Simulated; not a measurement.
Base run

Input (lattice in Å, positions in fractions of it)
```yaml
crystal:
  lattice:
    - [0, 2.5825, 2.5825]
    - [2.5825, 0, 2.5825]
    - [2.5825, 2.5825, 0]
  atoms:
    - { symbol: Pr, position: [-0.0038722168, 0.0038722168, 0.0038722168] }
    - { symbol: "N", position: [0.5, 0.5, 0.5] }
kpoints:
  mp_grid: { grid: [8, 8, 8] }
hamiltonian:
  xc: pbe
  pseudopotentials:
    kind: all_electron
    nuclear_model: point
    lapw: { basis_error: "0.25 meV" }
scf:
  occupations: { method: fermi_dirac, width: 0.1 }
  convergence: { dr2_threshold: "1e-9 eV" }
  max_iter: 300
output:
  forces: true
  stress: true
```

All numbers below come from an electronic-structure code, PBE, all-electron LAPW, point nucleus.

It gives a pressure of -11.50 GPa and an rms force of 0.033 eV/Å.

Problem. What changes with a first-order correction from the scalar-relativistic equation to Dirac's equation for the inner shells Pr 4p, Pr 4d and those below them?

Solution. The pressure is unchanged to within 0.01 GPa, the forces move by 0.0 meV/Å (rms).

The k-mesh is modest, so these values aren't fully converged in k. The open f shell is treated without spin here, so this is a model state and not the ground state.
